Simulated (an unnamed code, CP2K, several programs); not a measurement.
Energy against volume for an ordered 4-atom cell of CdSnAs2 on the zincblende lattice (R3m), at fixed shape and fractional coordinates, computed by several methods (PBE and r2SCAN, where shown, with plane waves in the unnamed code); the cell shown is that of r2SCAN. With free coordinates or axes held, a curve is too stiff, and on another method's shape its minimum isn't the method's own volume. Space group R3m (No. 160), trigonal; conventional cell a = 4.344 Å, c = 21.037 Å, 28.66 Å³ an atom. Cd has 4 As at 2.58–2.77 Å; Sn has 4 As at 2.56–2.73 Å; As has 1 Sn at 2.56 Å and 3 Cd at 2.58 Å; As has 3 Sn at 2.73 Å and 1 Cd at 2.77 Å. Simulation only: spin-unpolarised, and no claim that this is the phase found in nature. Energies count from each curve's lowest point; fits are third-order Birch-Murnaghan.

```
Cd Sn As
1.0
     2.17220    1.25412    7.01249
    -2.17220    1.25412    7.01249
     0.00000   -2.50824    7.01249
Cd Sn As
1 1 2
Direct
  0.00873 0.00873 0.00873
  0.49274 0.49274 0.49274
  0.37124 0.37124 0.37124
  0.87729 0.87729 0.87729
```

**Question.** PBE, on the shape of its own relaxed cell, gives
```csv
V (Å³/atom),E (meV/atom)
27.889,17.52
28.779,4.12
29.669,0.00
30.559,3.67
31.449,13.90
```
What equilibrium volume and bulk modulus follow?

**Answer.** V₀ = 29.67 Å³ an atom and B₀ = 47 GPa.

r2SCAN, on the shape of its own relaxed cell:
```tsv
V (Å³/atom)	E (meV/atom)
26.936	19.57
27.795	4.59
28.655	0.00
29.515	4.19
30.374	15.76
```
V₀ = 28.65 Å³ an atom and B₀ = 54 GPa.

light PBE (260 eV and a coarse mesh), on the shape of the cell shown:

| V (Å³/atom) | E (meV/atom) |
| --- | --- |
| 26.363 | 65.05 |
| 27.509 | 21.74 |
| 28.655 | 7.95 |
| 29.801 | 0.00 |
| 30.947 | 5.41 |
| 32.094 | 19.07 |

The points scatter about the fit by more than 0.3 meV an atom, since at so low a cutoff the number of plane waves jumps with the volume, so no fit is quoted.

**Question.** PBE/DZVP (CP2K), on the shape of the cell shown, gives
```tsv
V (Å³/atom)	E (meV/atom)
25.216	163.41
26.936	61.53
28.655	11.91
30.374	0.00
32.094	15.36
```
What equilibrium volume and bulk modulus follow?

**Answer.** V₀ = 30.18 Å³ an atom and B₀ = 46 GPa.

**Question.** PBE/SZV (CP2K), on the shape of the cell shown, gives

| V (Å³/atom) | E (meV/atom) |
| --- | --- |
| 25.216 | 244.01 |
| 26.936 | 107.57 |
| 28.655 | 31.64 |
| 30.374 | 0.00 |
| 32.094 | 0.87 |

What equilibrium volume and bulk modulus follow?

**Answer.** V₀ = 31.16 Å³ an atom and B₀ = 47 GPa.

Wall times with 4 atoms in the input, where recorded: PBE single point in the unnamed code (11 runs), 1.5 to 7.1 s each; r2SCAN single point in the unnamed code (5 runs), 16 to 18 s each. They ran on 2 threads of Arm Neoverse V1. Each time covers all that its run computed. The hosts were shared, and the unnamed code was a development build.
